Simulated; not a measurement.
Ordered cells of (Al,In)As on the zincblende lattice and the end members AlAs and InAs in the same lattice type (22.88 and 28.50 Å³ an atom), all relaxed with r2SCAN; x is the share of In. The cells were built from prototypes, so some may not be known phases; spin polarisation is off.

- Al3InAs4 (I-42m, 8 atoms): it is tetragonal, I-42m (No. 121); a = 5.781 Å, c = 11.543 Å in the conventional setting, 24.11 Å³ an atom. Around Al lie 4 As at 2.47 Å; around As lie 3 Al at 2.45–2.47 Å and 1 In at 2.63 Å; around Al lie 4 As at 2.45 Å; around In lie 4 As at 2.63 Å.
- Al3InAs4 (P-4m2, 8 atoms): it is tetragonal, P-4m2 (No. 115); a = 4.087 Å, c = 11.571 Å in the conventional setting, 24.16 Å³ an atom. Around Al lie 4 As at 2.46–2.47 Å; around As lie 4 Al at 2.47 Å; around Al lie 4 As at 2.47 Å; around As lie 2 Al at 2.46 Å and 2 In at 2.61 Å; around In lie 4 As at 2.61 Å.
- Al2InAs3 (I-4m2, 6 atoms): space group I-4m2 (No. 119), tetragonal; conventional cell a = 4.109 Å, c = 17.482 Å, 24.60 Å³ an atom. Around Al lie 4 As at 2.47–2.48 Å; around As lie 4 Al at 2.48 Å; around As lie 2 Al at 2.47 Å and 2 In at 2.61 Å; around In lie 4 As at 2.61 Å.
- AlInAs2 (I-42d, 8 atoms): space group I-42d (No. 122), tetragonal; conventional cell a = 5.891 Å, c = 11.731 Å, 25.44 Å³ an atom. Al is surrounded by 4 As at 2.46 Å; As is surrounded by 2 Al at 2.46 Å and 2 In at 2.64 Å; In is surrounded by 4 As at 2.64 Å.
- AlIn3As4 (R3m, 8 atoms): space group R3m (No. 160), trigonal; a = 4.242 Å, c = 41.601 Å in the conventional setting, 27.02 Å³ an atom. Al has 4 As at 2.45–2.55 Å; In has 4 As at 2.62–2.65 Å; In has 4 As at 2.62–2.64 Å; In has 4 As at 2.62–2.63 Å; As has 3 Al at 2.55 Å and 1 In at 2.65 Å; As has 4 In at 2.62–2.64 Å; As has 4 In at 2.62–2.63 Å; As has 1 Al at 2.45 Å and 3 In at 2.62 Å.
- AlIn3As4 (P-43m, 8 atoms): it is cubic, P-43m (No. 215); a = 5.995 Å in the conventional setting, 26.94 Å³ an atom. Al is surrounded by 4 As at 2.48 Å; As is surrounded by 1 Al at 2.48 Å and 3 In at 2.64 Å; In is surrounded by 4 As at 2.64 Å.

**Question.** How far does each cell lie from the end members in energy and in volume?

**Answer.**
```tsv
cell	x	energy above the end members (meV/atom)	volume against the straight line (%)
Al3InAs4 (I-42m, 8 atoms)	0.250	+4	-0.7
Al3InAs4 (P-4m2, 8 atoms)	0.250	+13	-0.5
Al2InAs3 (I-4m2, 6 atoms)	0.333	+14	-0.6
AlInAs2 (I-42d, 8 atoms)	0.500	+1	-1.0
AlIn3As4 (R3m, 8 atoms)	0.750	+21	-0.3
AlIn3As4 (P-43m, 8 atoms)	0.750	+10	-0.6
```
The energies are static r2SCAN values for these orderings, counted from the weighted end members.

Cost: 33 timed runs behind this (inputs of 2 to 8 atoms) took 0.92 s to 2.6 min of wall time each (median 21 s), on 2 to 4 threads of various AMD EPYC and Arm Neoverse processors. Among them: r2SCAN single point (8 runs), 1.4 to 72 s each; r2SCAN relaxation (8 runs), 4.5 s to 2.6 min each. Launch command of the longest: `dft run input.yaml --threads 4 --pin off --max-ram 6451MiB --backend cpu --events-out ev --progress --plain --runs-dir out`. The times give a sense of scale, and aren't a controlled comparison. The hosts were shared, so the times are rough. The program was a development build.
